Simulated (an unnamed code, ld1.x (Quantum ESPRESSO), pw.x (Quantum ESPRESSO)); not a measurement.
**Nb: does the TM potential hold in the solid?**

ld1.x (Quantum ESPRESSO) 7.5 input, shortened:

```
&input
   title='Nb', zed=41., rel=1, dft='PBE', iswitch=3,
   config='[Kr] 4d4 5s1 5p0'
 /
 &inputp
   pseudotype=2, tm=.true., lloc=1,
   nlcc=.true., rcore=1.70
 /
3
5S  1  0   1.00   0.00  2.70  2.70  0.0
4D  3  2   4.00   0.00  2.65  2.65  0.0
5P  2  1   0.00   0.00  4.20  4.20  0.0
 &test
   configts(1)='4d4 5s1 5p0'
 /
```

Atomic tests: cutoffs needed: 25 Ry and 30 Ry (the cutoffs (Ry, on a coarse ladder) from which the occupation-weighted sum of valence levels, in a spherical-Bessel basis at the reference potential, stays within 10 and 1 mRy of its value at 400 Ry); ghost test: no extra level below or beside the all-electron valence levels (s, d, p, f tested) (spherical-Bessel basis up to 400 Ry, 20 bohr box); configuration tests: 2 of 7 tests not solved or not reliable.

Crystal test: bcc Nb in pw.x 7.5, no spin, 14³ k-points, Fermi–Dirac smearing 0.01 Ry, cutoffs 50/200 Ry. The reference is all-electron LAPW (unnamed code) with the same functional, mesh and smearing; V0 and B0 come from Birch–Murnaghan fits to the pressures at five volumes. Errors are pseudo minus all-electron; Δ is the rms difference of the E(V) curves that follow from these fits, minima aligned, over ±6 % about the mean V0. Mesh and smearing are coarse, so the numbers serve the comparison and aren't converged zero-temperature values; the lattice is a test structure that the element need not adopt.

All-electron: a0 = 3.314 Å (V0 = 18.20 Å³/atom), B0 = 167.9 GPa.

Task: How far does the potential miss the all-electron equation of state?

Result: mean pressure error (GPa): +23.75. The pressure does not cross zero within the volumes sampled, so no fit is given. The largest radius (4.20 bohr) exceeds half the bond length (2.71 bohr), so the spheres overlap, which is one possible source of error among others. This is a poor potential for the solid. Atomic configuration tests: 2 of 7 tests not solved or not reliable. The logarithmic derivative shows an extra or strongly shifted pseudo pole above the reference energy (s near 1.24 Ry).

| V (Å³/atom) | P all-electron (GPa) | P pseudo (GPa) |
| --- | --- | --- |
| 17.270 | 9.63 | 38.24 |
| 17.725 | 4.62 | 30.49 |
| 18.179 | 0.16 | 23.62 |
| 18.633 | -3.83 | 17.52 |
| 19.088 | -7.38 | 12.08 |

Task: At the middle volume, how do free energy and pressure move when the wave cutoff is lowered (ecutrho kept at four times it)?

Result:

```csv
cutoff (Ry),shift of F (meV/atom),shift of P (GPa)
22,+346.0,-17.57
30,+5.7,-0.40
40,+1.7,-0.02
```

The run at the middle volume (104 k-points, 8 iterations) took about 5.2 s on one core of a shared host (Neoverse-V2, 32 threads, 247 GiB, load 27).
